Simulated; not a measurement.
## Equation of state of arsenic, black arsenic (Cmce)

Level of theory: DFT, r2SCAN, plane waves (500 eV) with PAW, scalar-relativistic. (PAW data from PBE, frozen cores regenerated.)

The cell is scaled uniformly from the relaxed one, with fractional coordinates and shape fixed. Energies are extrapolated to zero smearing, pressures are those at the given smearing. Because the bonds are stretched with the cell, B₀ of this curve lies above the true bulk modulus of such a structure. Magnetic state: spin not included.

| V (Å³/atom) | E − E₀ (meV/atom) | P (GPa) |
| --- | --- | --- |
| 21.665 | 88.3 | 10.67 |
| 22.650 | 36.5 | 6.34 |
| 23.635 | 8.6 | 2.85 |
| 24.620 | 0.0 | 0.02 |
| 25.604 | 7.1 | -2.27 |
| 26.589 | 26.9 | -4.12 |
| 27.574 | 57.0 | -5.63 |

Task: Fit a third-order Birch-Murnaghan equation.

Result: V₀ = 24.63 Å³/atom, B₀ = 63 GPa, B₀′ = 4.3.

Cost: 7 timed runs behind this (r2SCAN equation of state; inputs of 4 atoms) needed 72 to 97 s of wall time each (median 84 s), on one thread of Intel Xeon Platinum 8259CL (Skylake/Cascade Lake). The hosts were shared, and the program was a development build.
